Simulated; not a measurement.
These are results of an electronic-structure code, DFT PBE, scalar-relativistic, plane waves, PAW, not measurements. All cells share a 420 eV cutoff and Γ-centred k meshes spaced at most about 0.3 Å⁻¹ (about 0.25 or finer for metals, 2π included). Cells run with spin keep no moment; the others have no spin polarisation.

Temperature and zero-point effects are left out.

Two relaxed structures of Sc4BP3:

1.

```xyz
8
Lattice="5.2350 0.0000 0.0000 0.0000 5.2350 0.0000 0.0000 0.0000 5.2350" Properties=species:S:1:pos:R:3 pbc="T T T"
Sc    2.6175    0.0000    0.0000
Sc    2.6175    2.6175    2.6175
Sc    0.0000    2.6175    0.0000
Sc    0.0000    0.0000    2.6175
B     0.0000    0.0000    0.0000
P     2.6175    0.0000    2.6175
P     2.6175    2.6175    0.0000
P     0.0000    2.6175    2.6175
```

2.

```xyz
8
Lattice="-2.6165 2.6165 5.2198 2.6165 -2.6165 5.2198 2.6165 2.6165 -5.2198" Properties=species:S:1:pos:R:3 pbc="T T T"
Sc    0.0000    0.0000    7.8741
Sc    2.6165    0.0000    0.0000
Sc    0.0000    0.0000    2.5654
Sc    0.0000    2.6165    0.0000
B     0.0000    0.0000    0.0000
P     0.0000    2.6165    2.6099
P     0.0000    0.0000    5.2198
P     2.6165    0.0000    2.6099
```

Problem. Which placement of the atoms is lower in energy, and by how much?

Solution. They are level within the accuracy (2 meV/atom apart, with cell 1 the lower in these runs). The two share one framework of sites and differ in which element sits where. Cell 1 has space group Pm-3m (No. 221), 17.9 Å³/atom and no gap on its mesh; cell 2 has space group I4/mmm (No. 139), 17.9 Å³/atom and no gap. Counting B or P atoms around Sc (for each partner element, those within 1.25 times its shortest distance or 1.15 times the sum of covalent radii, where it is the nearest in units of that sum or under 1.3), cell 1 and cell 2 both have Sc 6. In cell 1, around Sc on a site of symmetry 4/mmm lie 2 B at 2.62 Å and 4 P at 2.62 Å; B has 6 Sc at 2.62 Å; around P lie 6 Sc at 2.62 Å; 1 more site not described. In cell 2, Sc on a site of symmetry 4mm has 1 B at 2.57 Å and 5 P at 2.62–2.65 Å; B is surrounded by 6 Sc at 2.57–2.62 Å; around P on a site of symmetry -4m2 lie 6 Sc at 2.61–2.62 Å; 2 more sites not described. Both come from invented guesses. The lowest form computed isn't among them: it has space group P2/m (No. 10), 17.5 Å³/atom and lies 30 meV/atom below the best shown.

For metals, differences of a few meV/atom aren't resolved. Cells relaxed within their symmetry can be saddle points.
